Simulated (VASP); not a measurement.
Crystal: CrB2.

```
CELL_PARAMETERS angstrom
0.00000 2.22214 2.22214
2.22214 0.00000 2.22214
2.22214 2.22214 0.00000
ATOMIC_POSITIONS crystal
Cr 0.00000 0.00000 0.00000
B 0.25000 0.25000 0.25000
B 0.75000 0.75000 0.75000
```

The cell was built by a generator and needn't be a form met in nature.

The cell isn't the ideal one: species swapped into the ScH2 type (Fm-3m, No. 225).

```yaml
Program: VASP 6.6.1
Task: relaxation of cell and atoms
Functional: PBE
Potentials_or_basis: VASP PAW PBE potentials, release 64 (Cr_pv, B)
Cutoff: 600 eV
k_mesh: 6 × 6 × 6
Occupations: gaussian, width 0.1 eV
Spin: collinear spin, typed start
Starting_moments: "[3.0, 0.0, 0.0] μB"
```

At the start: pressure 76.8 GPa; volume 7.32 Å³/atom.

**Question.** How do energy, volume and symmetry change on relaxing?

**Answer.** Over 3 steps the energy falls by 396.8 meV/atom and the volume is 9.39 Å³/atom (+28.4 %); space group Fm-3m (No. 225, to 0.05 Å); moment 1.51 μB per cell.

Step by step:
| step | energy change (eV) | largest force (eV/Å) | pressure (GPa) | volume (Å³) |
| --- | --- | --- | --- | --- |
| 1 | 0.0000 | 0.0000 | 76.85 | 21.95 |
| 2 | -0.4538 | 0.0000 | -27.72 | 35.08 |
| 3 | -1.1905 | 0.0000 | -0.23 | 28.18 |

Final structure:
```
CELL_PARAMETERS angstrom
0.00000 2.41537 2.41537
2.41537 0.00000 2.41537
2.41537 2.41537 0.00000
ATOMIC_POSITIONS crystal
Cr 0.00000 0.00000 0.00000
B 0.25000 0.25000 0.25000
B 0.75000 0.75000 0.75000
```

Caveat: the k mesh is coarse (spacing up to 0.41 Å⁻¹), so the values aren't converged; the volume moved by over 15 % at a fixed basis, so the end points are rough; a cell with one magnetic atom can't hold antiferromagnetic order, which such compounds often take.

The PBE cell relaxation behind this (3 atoms in its input) took 59 s of wall time on one MPI rank of AMD EPYC 9R45 (Zen 5). Launch command: `mpirun -np 1 vasp_std > vasp.out`. The host was shared with other jobs.
